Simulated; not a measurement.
**GdSi2 (MoSi2 type): other levels of theory at one geometry**

An exercise on one series of results from a longer session: the logs are not shown, and one member is left open.

Program: an electronic-structure code. Level of theory: DFT at several levels, plane waves, PAW. These are calculated values, not measurements.

2 further runs of the same task are left out: 2 that didn't finish. Runs told in other sessions of the task aren't counted.

## The structure to begin with

It takes space group I4/mmm (No. 139, tetragonal). The conventional cell has a = 3.398 Å, b = 3.398 Å, c = 10.141 Å, α = 90.00°, β = 90.00°, γ = 90.00°. Gd (site symmetry 4/mmm) is surrounded by 10 Si at 2.99 to 3.18 Å and 4 Gd at 3.40 Å. Si (site symmetry 4mm) has 4 Si at 2.57 Å and 5 Gd at 2.99 to 3.18 Å in its first shell of neighbours.

Structure file:

```xyz
3
Lattice="-1.6989 1.6989 5.0703 1.6989 -1.6989 5.0703 1.6989 1.6989 -5.0703" Properties=species:S:1:pos:R:3 pbc="T T T"
Gd    0.0000    0.0000    0.0000
Si    0.0000    0.0000    2.9908
Si    0.0000    0.0000    7.1499
```

This cell comes from an earlier session at PBE+U (U_eff = 6 eV on Gd 4f): 19.513 Å³/atom at -0.02 GPa, on a 12×12×12 mesh, metallic, spin moments in the atoms' spheres Gd 7.29 μB.

Levels to run: PBE+U with U = 1 eV on Gd 4f; PBE+U with U = 2 eV on Gd 4f; PBE+U with U = 5 eV on Gd 4f. Hardware: 2 threads of Arm Neoverse V1, shared host.

The first run:

The input, input.yaml:

```yaml
crystal:
  lattice:
    - [-1.6989454926, 1.6989454926, 5.0703409766]
    - [1.6989454926, -1.6989454926, 5.0703409766]
    - [1.6989454926, 1.6989454926, -5.0703409766]
  atoms:
    - { symbol: Gd, position: [0.0, 0.0, 0.0], spin: 8.01 }
    - { symbol: Si, position: [0.2949290808, 0.2949290808, 0.0] }
    - { symbol: Si, position: [0.7050709192, 0.7050709192, 0.0] }
basis:
  ecutwfc: 420
  ecutrho_ratio: 4
kpoints:
  mp_grid: { grid: [12, 12, 12] }
hamiltonian:
  xc: pbe
  hubbard: { sites: [{ species: Gd, l: f, u_eff: 1.0 }] }
scf:
  occupations: { method: gaussian, width: 0.05 }
  lower_state_search: "off"
output:
  forces: true
  stress: true
  eigenvalues: true
  populations: true
  hubbard: { sites: [{ species: Gd, l: f }] }
  dos: { projected: true, de: 0.02 }
magnetization:
  spin_polarized: true
checkpoint:
  read: start.run
  write: ck
  compress: false
  write_wavefunctions: false
  write_every: 100000
```

start.run holds the state of a PBE+U run on this cell.

The run is started by

```console
dft run input.yaml --threads 2 --pin off --max-ram 2662MiB --backend cpu --events-out ev --progress --plain --runs-dir out
```

Among the steps run: PBE+U with U = 1 eV on Gd 4f; PBE+U with U = 2 eV on Gd 4f; PBE+U with U = 5 eV on Gd 4f.

One table of the session follows, with a row left open; its other results are not shown here.

| level | pressure (GPa) | largest spin moment (μB) |
| --- | --- | --- |
| PBE+U with U = 1 eV on Gd 4f | -0.5 | 7.21 |
| PBE+U with U = 2 eV on Gd 4f | ? | ? |
| PBE+U with U = 5 eV on Gd 4f | -0.1 | 7.28 |
| PBE+U with U = 6 eV on Gd 4f | 0.0 | 7.29 |

Estimate the missing values for PBE+U with U = 2 eV on Gd 4f.

The run gave: pressure (GPa): -0.4; largest spin moment (μB): 7.24. In the column «pressure (GPa)» it lies between PBE+U with U = 1 eV on Gd 4f (-0.5) and PBE+U with U = 5 eV on Gd 4f (-0.1).

The pressure runs from -0.5 GPa (PBE+U with U = 1 eV on Gd 4f) to 0.0 GPa (PBE+U with U = 6 eV on Gd 4f); a negative pressure means that level wants a smaller cell, a positive one a larger cell. Runs that start from the base's state can stay on it, so another U may have a lower state that wasn't reached. Total energies of different levels have different zeros and can't be compared.

Caveats from the session: Warnings in the runs' records: filled band counts differ across k points, stability check not made.

Timing: 4 timed runs behind this (inputs of 3 atoms) needed 16 to 68 s of wall time each, on 2 threads of Arm Neoverse V1. The machines were shared with other jobs. The program was a development build.
